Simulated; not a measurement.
# HgF2 (fluorite): the band gap by level of theory

All numbers come from an electronic-structure code. The values are computed, non-magnetic, and not measurements.

The cell is HgF2 built on the fluorite prototype; cell and atoms were relaxed with r2SCAN. The symmetry is Fm-3m (No. 225, cubic); a = 5.547 Å in the conventional setting, 14.22 Å³ an atom. Around Hg lie 8 F at 2.40 Å; around F lie 4 Hg at 2.40 Å.

Relaxed lattice by functional, symmetry kept:
```json
{"functional": "PBE", "k mesh": "10×10×10", "a (Å)": "5.644", "volume (Å³/atom)": "14.98"}
{"functional": "r2SCAN", "k mesh": "8×8×8", "a (Å)": "5.547", "volume (Å³/atom)": "14.22"}
{"functional": "PBEsol", "k mesh": "8×8×8", "a (Å)": "5.539", "volume (Å³/atom)": "14.16"}
{"functional": "LDA", "k mesh": "8×8×8", "a (Å)": "5.454", "volume (Å³/atom)": "13.52"}
{"functional": "HSE06", "k mesh": "6×6×6", "a (Å)": "5.564", "volume (Å³/atom)": "14.36"}
```

Band edges at fixed r2SCAN geometry:

| level | k mesh | gap (eV) | kind | edges | least direct gap (eV) | rough cost |
| --- | --- | --- | --- | --- | --- | --- |
| LDA | 8×8×8 | 0.70 | direct | Γ | 0.70 | 3 core-seconds |
| PBE | 8×8×8 | 0.94 | direct | Γ | 0.94 | 5 core-seconds |
| PBE+SOC | 8×8×8 | 0.53 | direct | Γ | 0.53 | 21 core-seconds |
| r2SCAN | 8×8×8 | 1.50 | direct | Γ | 1.50 | 8 core-seconds |
| HSE06 | 6×6×6 | 2.90 | direct | Γ | 2.90 | 2.9 core-minutes |
| HSE06+SOC | 4×4×4 | 2.48 | direct | Γ | 2.48 | 4 core-minutes |
| DDH-PBE0 | 6×6×6 | 3.76 | direct | Γ | 3.76 | 3 core-minutes |
| PBE0 | 6×6×6 | 3.64 | direct | Γ | 3.64 | 2.8 core-minutes |
| LC-ωPBE | 6×6×6 alone | 8.42 | direct | Γ | 8.42 | 70 core-seconds |
| Hartree-Fock | 6×6×6 | 12.76 | direct | Γ | 12.76 | 3 core-minutes |

PBE, PBE+SOC: smearing of 0.02 eV; the others have fixed occupations.
Wave cutoffs: 420 eV, 500 eV (r2SCAN).
A mesh marked alone had no extra points solved.
Costs come from shared machines and give only the order; PBE's includes the band path. The runs had 2 threads of Arm Neoverse N1, with other jobs on the host.

HSE06 gives a direct gap of 2.90 eV at Γ. Spin-orbit coupling changes the PBE gap by -0.41 eV, to 0.53 eV; at Γ the threefold valence level splits into a fourfold and a twofold level 0.47 eV apart, the twofold one on top.

r2SCAN covers 28 % of the step from PBE to HSE06, while HSE06 needs about 23 times r2SCAN's cost (on a coarser mesh). All these functionals give a gap of the same kind, direct.

r2SCAN (ground state on 6×6×6): The electronic dielectric tensor ε∞ is 3.40 in all directions. Born charges, averaged over directions: Hg +2.72, F -1.36 e. PBE (ground state on 6×6×6): The electronic dielectric tensor ε∞ is 3.83 in all directions. Born charges, averaged over directions: Hg +2.74, F -1.37 e.

Only the levels marked +SOC include spin-orbit coupling.

The meshes of the hybrids are coarse, so their gaps aren't converged to the digits shown.
